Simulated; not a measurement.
Computed with DFT PBE, scalar-relativistic, plane waves, PAW. Settings: cutoff 420 eV, Γ-centred meshes spaced at most about 0.3 Å⁻¹, and about 0.25 Å⁻¹ or finer for metals (2π included), Gaussian smearing. No spin polarisation.

Each guess is relaxed in cell and atoms at zero pressure, on a coarse mesh first where it starts far from rest and then on a converged one. The steps can't lower the symmetry of the start, but it can rise. Energies are static (0 K, no zero-point motion).

Two unrelaxed guesses for ScB4:

Guess 1.

```
Sc B
1.0
     3.33425    0.00000    0.00000
     0.00000    3.33425    0.00000
     0.00000    0.00000    4.08987
Sc B
1 4
Direct
  0.00000 0.00000 0.50882
  0.27840 0.00000 0.00903
  0.72160 0.00000 0.00903
  0.00000 0.27840 0.00903
  0.00000 0.72160 0.00903
```

Guess 2.

```
Sc B
1.0
     3.77617    0.00000    0.00000
     0.00000    3.77617    0.00000
     0.00000    0.00000    3.77617
Sc B
1 4
Direct
  0.00000 0.00000 0.00000
  0.25000 0.25000 0.25000
  0.75000 0.75000 0.25000
  0.25000 0.75000 0.75000
  0.75000 0.25000 0.75000
```

Question: Which guess leads to the lower structure, and by how much?

Answer: Guess 1 ends lower, by 0.67 eV/atom. Guess 1: P4mm at 9.1 Å³/atom → P4/mmm at 14.2 Å³/atom; Guess 2: P-43m at 10.8 Å³/atom → P-43m at 12.0 Å³/atom. Counting B atoms around Sc (those within 1.25 times the shortest such distance or 1.15 times the sum of covalent radii, 1.27 where that leaves under three), the end of guess 1 has Sc 8 and the end of guess 2 has Sc 4. The end of guess 1 holds B–B nets (shortest 1.61 Å); the end of guess 2 holds B–B units of three or more atoms (shortest 1.72 Å). End of guess 1. Conventional cell: a = 4.115 Å, c = 4.201 Å. Around Sc lie 8 B at 2.45 Å; B is surrounded by 1 B at 1.61 Å, 2 B at 1.77 Å and 2 Sc at 2.45 Å. End of guess 2. Conventional cell: a = 3.919 Å. Sc has 4 B at 2.34 Å; around B lie 3 B at 1.72 Å and 1 Sc at 2.34 Å.

Ends held by symmetry can be saddle points. Neither end is the lowest form computed: that has space group I4/mmm (No. 139) and lies 0.63 eV/atom below the better end. Even the lowest of the cells shown lies +0.42 eV/atom against the elements. Some candidate types were left out of the draw beforehand, so a known form may be missing.
